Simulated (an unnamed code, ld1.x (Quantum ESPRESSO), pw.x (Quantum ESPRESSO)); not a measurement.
## From atom to crystal: ultrasoft potential for Tb

- Element: Tb
- Generator: ld1.x (Quantum ESPRESSO) 7.5
- Type: ultrasoft
- Functional: PBE
- Relativity: scalar-relativistic
- Frozen core: [Kr] 4d10
- Valence charge: 19
- Reference configuration: 4f9 5s2 5p6 5d0 6s0 6p0 (charge +2)
- Partial waves: 5s (bound): rcut 1.95, rcutus 2.15 bohr; 6s (bound, empty): rcut 1.95, rcutus 2.15 bohr; 5p (bound): rcut 2.00, rcutus 2.20 bohr; 6p (bound, empty): rcut 2.00, rcutus 2.20 bohr; 5d (bound, empty): rcut 2.75, rcutus 3.70 bohr; 5d channel at 2.8 Ry: rcut 2.75, rcutus 3.70 bohr; 4f (bound): rcut 1.55, rcutus 1.70 bohr; 4f channel at -0.75 Ry: rcut 1.55, rcutus 1.70 bohr
- Local potential: all-electron potential smoothed inside 1.65 bohr (lloc = -1)
- Core correction: Bessel-smoothed model core, default radius (core density twice the valence density)
- Augmentation charge: PSQ, inside the norm-conserving radii

Atomic tests: cutoffs needed: 50 Ry and 80 Ry (the cutoffs (Ry, on a coarse ladder) from which the occupation-weighted sum of valence levels, in a spherical-Bessel basis at the reference potential, stays within 10 and 1 mRy of its value at 400 Ry); ghost test: no extra level below or beside the all-electron valence levels (s, p, d, f tested) (spherical-Bessel basis up to 400 Ry, 20 bohr box); configuration tests: 1 of 7 tests not solved or not reliable.

Crystal test: sc Tb in pw.x 7.5, no spin, 10³ k-points, Fermi–Dirac smearing 0.01 Ry, cutoffs 100/800 Ry. The reference is all-electron LAPW (unnamed code) with the same functional, mesh and smearing; V0 and B0 come from Birch–Murnaghan fits to the pressures at five volumes. Errors are pseudo minus all-electron; Δ is the rms difference of the E(V) curves that follow from these fits, minima aligned, over ±6 % about the mean V0. Mesh and smearing are coarse, so the numbers serve the comparison and aren't converged zero-temperature values; the lattice is a test structure that the element need not adopt. Spin polarisation and strong correlation are left out, which matters for this element.

```
V (Å³/atom)  P all-electron (GPa)  P pseudo (GPa)
     31.290                  0.60            0.47
     32.114                  0.29           -4.23
     32.937                  0.00           -8.53
     33.760                 -0.26          -12.19
     34.584                 -0.50          -15.05
```

All-electron: a0 = 3.206 Å (V0 = 32.94 Å³/atom), B0 = 10.9 GPa.

Pseudopotential: mean pressure error (GPa): -7.93; a0 (Å): 3.154; a0 error (%): -1.61; B0 error (%): +1713.9; Δ (meV/atom): 47.5. The largest radius (3.70 bohr) exceeds half the bond length (3.03 bohr), so the spheres overlap, which is one possible source of error among others. This is a poor potential for the solid. Atomic configuration tests: 1 of 7 tests not solved or not reliable.

**Question.** At the middle volume, how do free energy and pressure move when the wave cutoff is lowered (ecutrho held at 800 Ry)?

**Answer.**

```tsv
cutoff (Ry)	shift of F (meV/atom)	shift of P (GPa)
45	+242.3	-10.61
60	+52.7	-0.47
80	+3.1	+0.00
```

The run at the middle volume (56 k-points, 42 iterations) took about 3.9 min on one core of a shared host (Neoverse-V2, 32 threads, 247 GiB, load 24).
